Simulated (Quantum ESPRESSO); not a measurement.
# GaN (F-43m): zone-centre phonons, part 3 of 4

Which modes does GaN (F-43m) have at the zone centre?

Quantum ESPRESSO 7.5; DFT LDA, scalar-relativistic, plane waves, JTH PAW pseudopotentials.

So far. Step 6 (Modes with the sum rule): The rule moves no optical mode by more than 0.1 cm⁻¹. Step 7 (The LO-TO splitting (1 0 0)): The field moves one mode, from 553 to 732 cm⁻¹; the others stay.

### 9. Zone-centre response, volume × 0.94

It starts from a fresh copy of the ground state of step 8.

File ph.in:

```
phonons
&INPUTPH
  prefix = 'x'
  outdir = './tmp'
  fildyn = 's.dyn'
  tr2_ph = 1.0d-18
  epsil  = .true.
/
0.000000000000 0.000000000000 0.000000000000
```

Command:

```sh
$ OMP_NUM_THREADS=1 mpirun -n 4 ph.x -nk 4 -in ph.in > ph.out
```

What it wrote:

```text
[banners, grids, parts of the stress and lines that vanish by symmetry left out]
[banner, memory and clock lines left out]
Program PHONON v.7.5

     ./tmp/x.save/

     file Ga.upf: wavefunction(s)  0S 4P 0P 3D 0D renormalized
     file N.upf: wavefunction(s)  0S 0P renormalized

     IMPORTANT: XC functional enforced from input :
     Exchange-correlation= PW
                           (   1   4   0   0   0   0   0)
     Any further DFT definition will be discarded
     Please, verify this is what you really want

     G-vector sticks info

     Check: negative core charge=   -0.000008
     Reading collected, re-writing distributed wavefunctions in ./tmp/

     Number and degeneracy of irreps per q-point
       N         xq(1)         xq(2)         xq(3)   N irreps
       1   0.000000000   0.000000000   0.000000000       2
        3   3

     Calculation of q =    0.0000000   0.0000000   0.0000000

     phonons

     bravais-lattice index     =            0
     lattice parameter (alat)  =       5.8317  a.u.
     unit-cell volume          =     140.2427 (a.u.)^3
     number of atoms/cell      =            2
     number of atomic types    =            2
     kinetic-energy cut-off    =      60.0000  Ry
     charge density cut-off    =     480.0000  Ry
     convergence threshold     =      1.0E-18
     beta                      =       0.7000
     number of iterations used =            4
     Exchange-correlation= PW
                           (   1   4   0   0   0   0   0)

     celldm(1)=    5.83174  celldm(2)=    0.00000  celldm(3)=    0.00000
     celldm(4)=    0.00000  celldm(5)=    0.00000  celldm(6)=    0.00000

     crystal axes: (cart. coord. in units of alat)
               a(1) = ( -0.7071  0.0000  0.7071 )
               a(2) = (  0.0000  0.7071  0.7071 )
               a(3) = ( -0.7071  0.7071  0.0000 )

     reciprocal axes: (cart. coord. in units 2 pi/alat)
               b(1) = ( -0.7071 -0.7071  0.7071 )
               b(2) = (  0.7071  0.7071  0.7071 )
               b(3) = ( -0.7071  0.7071 -0.7071 )

     Atoms inside the unit cell:

     Cartesian axes

     site n.  atom      mass           positions (alat units)
        1  Ga     69.7230   tau(    1) = (    0.00000    0.00000    0.00000  )
        2  N      14.0070   tau(    2) = (   -1.06066    1.06066    1.06066  )

     Computing dynamical matrix for
                    q = (   0.0000000   0.0000000   0.0000000 )

     25 Sym.Ops. (with q -> -q+G )

     G cutoff =  413.5027  (  25101 G-vectors)     FFT grid: ( 45, 45, 45)
     G cutoff =  206.7514  (   8801 G-vectors)  smooth grid: ( 30, 30, 30)
     number of k points=    72
                       cart. coord. in units 2pi/alat
        k(    1) = (   0.0000000   0.0000000   0.0000000), wk =   0.0011574
        k(    2) = (  -0.0589256   0.0589256  -0.0589256), wk =   0.0092593
        k(    3) = (  -0.1178511   0.1178511  -0.1178511), wk =   0.0092593
        [... further k-points left out ...]

     PseudoPot. # 1 for Ga read from file:
     ./pseudo/Ga.upf
     Pseudo is Projector augmented-wave + core cor, Zval = 13.0
     Shape of augmentation charge: BESSEL
     Using radial grid of 1052 points,  6 beta functions with:
                l(1) =   0
                l(2) =   0
                l(3) =   1
                l(4) =   1
                l(5) =   2
                l(6) =   2
     Q(r) pseudized with 0 coefficients

     PseudoPot. # 2 for N  read from file:
     ./pseudo/N.upf
     Pseudo is Projector augmented-wave + core cor, Zval =  5.0
     Shape of augmentation charge: SINC**2
     Using radial grid of  933 points,  4 beta functions with:
                l(1) =   0
                l(2) =   0
                l(3) =   1
                l(4) =   1
     Q(r) pseudized with 0 coefficients

     Mode symmetry, T_d (-43m)  point group:

     Electric field:
     Dielectric constant
     Born effective charges as d Force / d E

     Atomic displacements:
     There are    2 irreducible representations

     Representation     1      3 modes -  To be done

     Representation     2      3 modes -  To be done

     Alpha used in Ewald sum =   2.8000

     Electric Fields Calculation

      iter #   1   av.it.:   7.1
      thresh= 1.000E-02 alpha_mix =  0.700 |ddv_scf|^2 =  1.798E-08

      iter #   2   av.it.:  13.9
      thresh= 1.341E-05 alpha_mix =  0.700 |ddv_scf|^2 =  2.178E-10

      iter #   3   av.it.:  14.3
      thresh= 1.476E-06 alpha_mix =  0.700 |ddv_scf|^2 =  1.119E-11

      iter #   4   av.it.:  14.1
      thresh= 3.345E-07 alpha_mix =  0.700 |ddv_scf|^2 =  1.636E-13

      iter #   5   av.it.:  13.8
      thresh= 4.045E-08 alpha_mix =  0.700 |ddv_scf|^2 =  2.570E-15

      iter #   6   av.it.:  13.9
      thresh= 5.069E-09 alpha_mix =  0.700 |ddv_scf|^2 =  1.127E-17

      iter #   7   av.it.:  14.8
      thresh= 3.357E-10 alpha_mix =  0.700 |ddv_scf|^2 =  1.673E-19

     End of electric fields calculation

          Dielectric constant in cartesian axis

          (       5.447102234       0.000000000      -0.000000000 )
          (       0.000000000       5.447102234       0.000000000 )
          (      -0.000000000       0.000000000       5.447102234 )

          Effective charges (d Force / dE) in cartesian axis without acoustic sum rule applied (asr)

           atom    1  Ga    Mean Z*:        2.60194
      Ex  (        2.60194       -0.00000       -0.00000 )
      Ey  (        0.00000        2.60194        0.00000 )
      Ez  (       -0.00000        0.00000        2.60194 )
           atom    2  N     Mean Z*:       -2.60205
      Ex  (       -2.60205       -0.00000       -0.00000 )
      Ey  (       -0.00000       -2.60205       -0.00000 )
      Ez  (       -0.00000       -0.00000       -2.60205 )

          Effective charges Sum: Mean:       -0.00011
             -0.00011       -0.00000       -0.00000
             -0.00000       -0.00011       -0.00000
             -0.00000        0.00000       -0.00011

          Effective charges (d Force / dE) in cartesian axis with asr applied:
           atom    1  Ga    Mean Z*:        2.60200
      E*x (        2.60200        0.00000        0.00000 )
      E*y (        0.00000        2.60200        0.00000 )
      E*z (        0.00000        0.00000        2.60200 )
           atom    2  N     Mean Z*:       -2.60200
      E*x (       -2.60200       -0.00000       -0.00000 )
      E*y (       -0.00000       -2.60200       -0.00000 )
      E*z (       -0.00000       -0.00000       -2.60200 )

     Representation #   1 modes #   1   2   3

     Self-consistent Calculation

      iter #   1   av.it.:   6.7
      thresh= 1.000E-02 alpha_mix =  0.700 |ddv_scf|^2 =  2.839E-07

      iter #   2   av.it.:  14.1
      thresh= 5.328E-05 alpha_mix =  0.700 |ddv_scf|^2 =  3.021E-09

      iter #   3   av.it.:  14.2
      thresh= 5.496E-06 alpha_mix =  0.700 |ddv_scf|^2 =  1.889E-11

      iter #   4   av.it.:  14.2
      thresh= 4.346E-07 alpha_mix =  0.700 |ddv_scf|^2 =  1.570E-13

      iter #   5   av.it.:  14.4
      thresh= 3.962E-08 alpha_mix =  0.700 |ddv_scf|^2 =  2.101E-15

      iter #   6   av.it.:  13.4
      thresh= 4.584E-09 alpha_mix =  0.700 |ddv_scf|^2 =  1.927E-17

      iter #   7   av.it.:  14.2
      thresh= 4.390E-10 alpha_mix =  0.700 |ddv_scf|^2 =  3.551E-19

     End of self-consistent calculation

     Convergence has been achieved

     Representation #   2 modes #   4   5   6

     Self-consistent Calculation

      iter #   1   av.it.:   7.9
      thresh= 1.000E-02 alpha_mix =  0.700 |ddv_scf|^2 =  2.163E-06

      iter #   2   av.it.:  13.7
      thresh= 1.471E-04 alpha_mix =  0.700 |ddv_scf|^2 =  1.263E-08

      iter #   3   av.it.:  13.7
      thresh= 1.124E-05 alpha_mix =  0.700 |ddv_scf|^2 =  4.756E-10

      iter #   4   av.it.:  13.9
      thresh= 2.181E-06 alpha_mix =  0.700 |ddv_scf|^2 =  8.222E-12

      iter #   5   av.it.:  13.9
      thresh= 2.867E-07 alpha_mix =  0.700 |ddv_scf|^2 =  2.759E-13

      iter #   6   av.it.:  12.8
      thresh= 5.252E-08 alpha_mix =  0.700 |ddv_scf|^2 =  5.229E-16

      iter #   7   av.it.:  14.4
      thresh= 2.287E-09 alpha_mix =  0.700 |ddv_scf|^2 =  2.473E-17

      iter #   8   av.it.:  14.6
      thresh= 4.972E-10 alpha_mix =  0.700 |ddv_scf|^2 =  1.810E-20

     End of self-consistent calculation

     Convergence has been achieved

     Number of q in the star =    1
     List of q in the star:
          1   0.000000000   0.000000000   0.000000000

          Dielectric constant in cartesian axis

          (       5.447102234       0.000000000      -0.000000000 )
          (       0.000000000       5.447102234       0.000000000 )
          (      -0.000000000       0.000000000       5.447102234 )

          Effective charges (d Force / dE) in cartesian axis without acoustic sum rule applied (asr)

           atom    1  Ga    Mean Z*:        2.60194
      Ex  (        2.60194       -0.00000       -0.00000 )
      Ey  (        0.00000        2.60194        0.00000 )
      Ez  (       -0.00000        0.00000        2.60194 )
           atom    2  N     Mean Z*:       -2.60205
      Ex  (       -2.60205       -0.00000       -0.00000 )
      Ey  (       -0.00000       -2.60205       -0.00000 )
      Ez  (       -0.00000       -0.00000       -2.60205 )

          Effective charges Sum: Mean:       -0.00011
             -0.00011       -0.00000       -0.00000
             -0.00000       -0.00011       -0.00000
             -0.00000        0.00000       -0.00011

          Effective charges (d Force / dE) in cartesian axis with asr applied:
           atom    1  Ga    Mean Z*:        2.60200
      E*x (        2.60200        0.00000        0.00000 )
      E*y (        0.00000        2.60200        0.00000 )
      E*z (        0.00000        0.00000        2.60200 )
           atom    2  N     Mean Z*:       -2.60200
      E*x (       -2.60200       -0.00000       -0.00000 )
      E*y (       -0.00000       -2.60200       -0.00000 )
      E*z (       -0.00000       -0.00000       -2.60200 )

     Diagonalizing the dynamical matrix

     q = (    0.000000000   0.000000000   0.000000000 )

 **************************************************************************
     freq (    1) =       0.056083 [THz] =       1.870740 [cm-1]
     freq (    2) =       0.056083 [THz] =       1.870740 [cm-1]
     freq (    3) =       0.056083 [THz] =       1.870740 [cm-1]
     freq (    4) =      18.170775 [THz] =     606.111796 [cm-1]
     freq (    5) =      18.170775 [THz] =     606.111796 [cm-1]
     freq (    6) =      18.170775 [THz] =     606.111796 [cm-1]
 **************************************************************************

     Mode symmetry, T_d (-43m)  point group:

     freq (   1-   3) =          1.9  [cm-1]   --> T_2  G_15 P_4   I+R
     freq (   4-   6) =        606.1  [cm-1]   --> T_2  G_15 P_4   I+R
```

Wall time 56 s (4 MPI ranks of AMD EPYC 9R14 (Zen 4), shared host).

Numbers from this step:

```yaml
miss_of_the_charge_sum_rule: 1.10e-4 e
largest_acoustic_frequency_at_the_zone_centre_before_the_sum_rule: 1.87 cm⁻¹
highest_optical_zone_centre_mode_no_lo_to_term: 606.1 cm⁻¹
lowest_optical_zone_centre_mode: 606.1 cm⁻¹
mean_high_frequency_dielectric_constant: 5.447
largest_born_charge_in_size_third_of_the_trace: 2.602 e
```

Born charge (rows field, columns displacement), before the sum rule (e), principal values of the symmetric part by kind of site:

```csv
atom,atoms with these values,low,middle,high,mean
Ga1,1,2.60,2.60,2.60,2.60
N2,1,-2.60,-2.60,-2.60,-2.60
```

In full for N2:

```
-2.60  0.00  0.00
 0.00 -2.60  0.00
 0.00  0.00 -2.60
```

High-frequency dielectric tensor:

```
5.45 0.00 0.00
0.00 5.45 0.00
0.00 0.00 5.45
```

The highest optical mode without the LO-TO term lies at 606.1 cm⁻¹.

### 10. Ground state, volume × 0.97

File scf.in:

```
&CONTROL
  calculation = 'scf'
  prefix      = 'x'
  outdir      = './tmp'
  pseudo_dir  = './pseudo'
  tprnfor     = .true.
  tstress     = .true.
/
&SYSTEM
  ibrav       = 0
  nat         = 2
  ntyp        = 2
  ecutwfc     = 60.0
  ecutrho     = 480.0
  occupations = 'fixed'
  nbnd        = 11
/
&ELECTRONS
  conv_thr         = 1.0d-12
  mixing_beta      = 0.7
  electron_maxstep = 100
/
ATOMIC_SPECIES
 Ga     69.7230  Ga.upf
 N      14.0070  N.upf
CELL_PARAMETERS angstrom
    -2.205121524    0.000000000    2.205121524
     0.000000000    2.205121524    2.205121524
    -2.205121524    2.205121524    0.000000000
ATOMIC_POSITIONS crystal
 Ga     0.000000000   0.000000000   0.000000000
 N      0.750000000   0.750000000   0.750000000
K_POINTS automatic
 12 12 12 0 0 0
```

Command:

```sh
$ OMP_NUM_THREADS=1 mpirun -n 4 pw.x -nk 4 -in scf.in > scf.out
```

What it wrote:

```text
[banners, grids, parts of the stress and lines that vanish by symmetry left out]
[banner, memory and clock lines left out]
Program PWSCF v.7.5

[...]
kinetic-energy cutoff     =      60.0000  Ry
     charge density cutoff     =     480.0000  Ry
     scf convergence threshold =      1.0E-12
[...]
Exchange-correlation= SLA PW NOGX NOGC
                           (   1   4   0   0   0   0   0)
[...]
24 Sym. Ops. (no inversion) found
[...]
number of k points=    72
[...]
End of self-consistent calculation
[...]
highest occupied, lowest unoccupied level (ev):    11.1743   13.3222
!    total energy              =    -299.90113466 Ry
[...]
convergence has been achieved in  12 iterations
[...]
atom    1 type  1   force =     0.00000000    0.00000000    0.00000000
     atom    2 type  2   force =     0.00000000    0.00000000    0.00000000
     Total force =     0.000000     Total SCF correction =     0.000000
[...]
total   stress  (Ry/bohr**3)                   (kbar)     P=       68.86
[...]
XML data file, charge density, pseudopotentials, collected wavefunctions
```

Run time: 4.6 s. Hardware: 4 MPI ranks; 18 s of CPU time.

Read from the output:

```yaml
volume_per_atom: 10.72 Å³
pressure: 6.886 GPa
gap_on_the_k_mesh: 2.148 eV
```

### 11. Linear response at Γ, volume × 0.97

It starts from a fresh copy of the ground state of step 10.

ph.in is that of step 9.

Command:

```sh
$ OMP_NUM_THREADS=1 mpirun -n 4 ph.x -nk 4 -in ph.in > ph.out
```

What it wrote:

```text
[banners, grids, parts of the stress and lines that vanish by symmetry left out]
[banner, memory and clock lines left out]
Program PHONON v.7.5

[...]
Exchange-correlation= PW
                           (   1   4   0   0   0   0   0)
[...]
kinetic-energy cut-off    =      60.0000  Ry
     charge density cut-off    =     480.0000  Ry
     convergence threshold     =      1.0E-18
[...]
Exchange-correlation= PW
                           (   1   4   0   0   0   0   0)
[...]
q = (   0.0000000   0.0000000   0.0000000 )
     25 Sym.Ops. (with q -> -q+G )
     G cutoff =  422.2545  (  25821 G-vectors)     FFT grid: ( 45, 45, 45)
     G cutoff =  211.1273  (   9185 G-vectors)  smooth grid: ( 30, 30, 30)
     number of k points=    72
[...]
Mode symmetry, T_d (-43m)  point group:
[...]
Dielectric constant
[...]
End of electric fields calculation
          Dielectric constant in cartesian axis
[...]
Ey  (        0.00000        2.61733       -0.00000 )
      Ez  (        0.00000       -0.00000        2.61733 )
           atom    2  N     Mean Z*:       -2.61759
      Ex  (       -2.61759        0.00000        0.00000 )
      Ey  (        0.00000       -2.61759        0.00000 )
      Ez  (        0.00000       -0.00000       -2.61759 )
          Effective charges Sum: Mean:       -0.00025
[...]
Effective charges (d Force / dE) in cartesian axis with asr applied:
           atom    1  Ga    Mean Z*:        2.61746
[...]
atom    2  N     Mean Z*:       -2.61746
[...]
q = (    0.000000000   0.000000000   0.000000000 )
[...]
freq (    1) =      -0.090984 [THz] =      -3.034906 [cm-1]
     freq (    2) =      -0.090984 [THz] =      -3.034906 [cm-1]
     freq (    3) =      -0.090984 [THz] =      -3.034906 [cm-1]
     freq (    4) =      17.355773 [THz] =     578.926273 [cm-1]
     freq (    5) =      17.355773 [THz] =     578.926273 [cm-1]
     freq (    6) =      17.355773 [THz] =     578.926273 [cm-1]
[...]
Mode symmetry, T_d (-43m)  point group:
     freq (   1-   3) =         -3.0  [cm-1]   --> T_2  G_15 P_4   I+R
     freq (   4-   6) =        578.9  [cm-1]   --> T_2  G_15 P_4   I+R
```

Run time: 54 s. Hardware: 4 MPI ranks; 3.6 min of CPU time.

Numbers from this step:

```yaml
miss_of_the_charge_sum_rule: 2.60e-4 e
largest_acoustic_frequency_at_the_zone_centre_before_the_sum_rule: -3.03 cm⁻¹
highest_optical_zone_centre_mode_no_lo_to_term: 578.9 cm⁻¹
lowest_optical_zone_centre_mode: 578.9 cm⁻¹
mean_high_frequency_dielectric_constant: 5.587
largest_born_charge_in_size_third_of_the_trace: 2.618 e
```

Born charge (rows field, columns displacement), before the sum rule (e), principal values of the symmetric part by kind of site:

```csv
atom,atoms with these values,low,middle,high,mean
Ga1,1,2.62,2.62,2.62,2.62
N2,1,-2.62,-2.62,-2.62,-2.62
```

In full for N2:

```
-2.62  0.00  0.00
 0.00 -2.62  0.00
 0.00  0.00 -2.62
```

The highest optical mode without the LO-TO term lies at 578.9 cm⁻¹, -27.2 from the run before.

### 12. Self-consistent run for the response, volume × 1.03

Edit scf.in of step 10 so:

```diff
@@ -26,5 +26,5 @@
 CELL_PARAMETERS angstrom
-    -2.205121524    0.000000000    2.205121524
-     0.000000000    2.205121524    2.205121524
-    -2.205121524    2.205121524    0.000000000
+    -2.249681439    0.000000000    2.249681439
+     0.000000000    2.249681439    2.249681439
+    -2.249681439    2.249681439    0.000000000
 ATOMIC_POSITIONS crystal
```

Command:

```sh
$ OMP_NUM_THREADS=1 mpirun -n 4 pw.x -nk 4 -in scf.in > scf.out
```

What it wrote:

```text
[banners, grids, parts of the stress and lines that vanish by symmetry left out]
[banner, memory and clock lines left out]
Program PWSCF v.7.5

[...]
kinetic-energy cutoff     =      60.0000  Ry
     charge density cutoff     =     480.0000  Ry
     scf convergence threshold =      1.0E-12
[...]
Exchange-correlation= SLA PW NOGX NOGC
                           (   1   4   0   0   0   0   0)
[...]
24 Sym. Ops. (no inversion) found
[...]
number of k points=    72
[...]
End of self-consistent calculation
[...]
highest occupied, lowest unoccupied level (ev):    10.1733   11.9323
!    total energy              =    -299.90143312 Ry
[...]
convergence has been achieved in  14 iterations
[...]
atom    1 type  1   force =     0.00000000    0.00000000   -0.00000000
     atom    2 type  2   force =    -0.00000000    0.00000000   -0.00000000
     Total force =     0.000000     Total SCF correction =     0.000000
[...]
total   stress  (Ry/bohr**3)                   (kbar)     P=      -53.61
[...]
XML data file, charge density, pseudopotentials, collected wavefunctions
```

It took 5 s on 4 MPI ranks.

This step gave:

| Property | Result |
| --- | --- |
| volume per atom | 11.39 Å³ |
| pressure | -5.361 GPa |
| gap on the k-mesh | 1.759 eV |

[end of part 3 of 4]

[Host names and launcher messages were left out of these logs when they were recorded.]

[Logs are printed without paths, hosts, clocks, repeated set-up lines and the standing remarks that a program may print on its own settings, such as how far it seeks lower states.]

[Hosts, paths, dates, database ids (printed as entryN), source tags and the programs' standing remarks are cut or masked in the printed files.]
